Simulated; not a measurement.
## Yb3Ni8P8: frames of a relaxation, V_Yb, charge +0, atoms relaxed at the host's cell

Level of theory: PBE, no spin polarisation, scalar-relativistic; plane waves to 420 eV (PAW set soft_2), k-mesh 4×4×2 shifted by half a step.

Positions in Å and forces in eV/Å; free energies count from the last frame.

```
19
Lattice="3.863 -3.863 0.000 -3.863 -3.863 0.000 0.000 0.000 -9.402" Properties=species:S:1:pos:R:3:forces:R:3 pbc="T T T" step=1 dE=0.538eV
Yb    1.932   -1.932   -4.701   -0.068   -0.205   -0.061
Yb    0.000   -3.863    0.000    0.042   -0.304   -0.077
Yb    1.932   -5.795   -4.701    0.075    0.142   -0.147
Ni    1.969   -3.949   -2.315   -0.259    0.575   -0.041
Ni    0.097   -1.978   -7.104   -0.669    0.376    0.371
Ni   -1.848   -3.921   -2.513   -0.792    0.352    1.195
Ni   -0.122   -5.897   -7.090    1.032    0.663    0.185
Ni    0.046   -1.924   -2.246   -0.227   -0.065   -0.577
Ni    1.872   -3.852   -7.095    0.317   -0.599    0.361
Ni    0.045   -5.789   -2.363   -0.211   -0.098    0.366
Ni   -1.884   -3.785   -7.029   -0.295   -0.928    0.118
P    -1.897   -1.993   -1.137   -0.280    0.085    0.109
P     0.000   -3.863   -5.850    0.113   -0.330   -0.147
P    -1.961   -5.720   -1.103    0.654   -0.681   -0.443
P    -3.863   -3.863   -5.850   -0.065   -0.439   -0.246
P     0.000    0.000   -3.552   -0.008   -0.072    0.204
P     1.943   -1.986   -8.278   -0.115    0.679   -0.330
P     0.000   -3.863   -3.552    1.046    0.143   -0.097
P    -1.908   -1.981   -8.189   -0.290    0.706   -0.743
```

```
19
Lattice="3.863 -3.863 0.000 -3.863 -3.863 0.000 0.000 0.000 -9.402" Properties=species:S:1:pos:R:3:forces:R:3 pbc="T T T" step=2 dE=0.261eV
Yb    1.912   -1.985   -4.702    0.122    0.274    0.011
Yb    0.008   -3.948   -0.023   -0.007    0.315    0.163
Yb    1.958   -5.753   -4.738   -0.110   -0.242    0.190
Ni    1.959   -3.917   -2.335   -0.195    0.437    0.038
Ni    0.070   -1.973   -7.095   -0.427    0.216    0.148
Ni   -1.866   -3.899   -2.432   -0.492    0.253    0.597
Ni   -0.080   -5.878   -7.088    0.693    0.483    0.169
Ni    0.034   -1.917   -2.266   -0.182   -0.097   -0.383
Ni    1.891   -3.861   -7.080    0.220   -0.366    0.136
Ni    0.032   -5.781   -2.342   -0.171   -0.120    0.084
Ni   -1.890   -3.804   -7.044   -0.195   -0.684    0.039
P    -1.907   -1.946   -1.137   -0.032   -0.250    0.105
P     0.001   -3.874   -5.853   -0.014   -0.257   -0.140
P    -1.956   -5.764   -1.108    0.434   -0.432   -0.384
P    -3.853   -3.869   -5.852    0.003   -0.264   -0.226
P     0.010    0.015   -3.540    0.106   -0.118    0.117
P     1.943   -1.976   -8.270   -0.156    0.425   -0.188
P    -0.003   -3.859   -3.542    0.540    0.065   -0.028
P    -1.912   -1.964   -8.220   -0.136    0.360   -0.447
```

```
19
Lattice="3.863 -3.863 0.000 -3.863 -3.863 0.000 0.000 0.000 -9.402" Properties=species:S:1:pos:R:3:forces:R:3 pbc="T T T" step=4 dE=0.000eV
Yb    1.940   -1.947   -4.703    0.013    0.000    0.000
Yb    0.011   -3.878   -0.003    0.006   -0.002    0.002
Yb    1.941   -5.811   -4.703    0.008    0.009   -0.003
Ni    1.938   -3.877   -2.333    0.002    0.001   -0.001
Ni    0.010   -1.956   -7.079   -0.002    0.006    0.023
Ni   -1.908   -3.877   -2.335   -0.018   -0.001    0.012
Ni    0.009   -5.806   -7.076    0.001    0.011    0.000
Ni    0.016   -1.949   -2.330   -0.013   -0.017   -0.012
Ni    1.932   -3.877   -7.073    0.005   -0.009   -0.009
Ni    0.017   -5.801   -2.330   -0.016   -0.001   -0.017
Ni   -1.919   -3.876   -7.075    0.014   -0.016   -0.003
P    -1.916   -1.945   -1.138   -0.002   -0.008    0.006
P     0.008   -3.880   -5.870   -0.003    0.006   -0.003
P    -1.917   -5.810   -1.140   -0.001    0.008    0.017
P    -3.856   -3.881   -5.872    0.014    0.005   -0.021
P     0.014   -0.013   -3.533   -0.007    0.000    0.009
P     1.942   -1.946   -8.270    0.004    0.004    0.008
P     0.013   -3.876   -3.536    0.004   -0.002   -0.012
P    -1.921   -1.946   -8.270   -0.011    0.005    0.006
```

Caveats: 4f shell without a U, which puts 4f levels too near the Fermi level; a metal with Cr, Mn, Fe, Co or Ni was run without spin, and may be magnetic.

Wall time of the runs: PBE single point (20 atoms), 2.9 s; PBE cell relaxation (2 runs, 5 atoms), 14 to 21 s each; PBE relaxation (19 atoms), 82 s. They ran on 8 threads of Intel Xeon Platinum 8259CL (Skylake/Cascade Lake). Launch command: `dft run input.yaml --threads 8 --pin off --max-ram 14336MiB --backend cpu --events-out ev --progress --plain --runs-dir out`. Each time covers all that its run computed. The machines were shared with other jobs. The program was a development build.
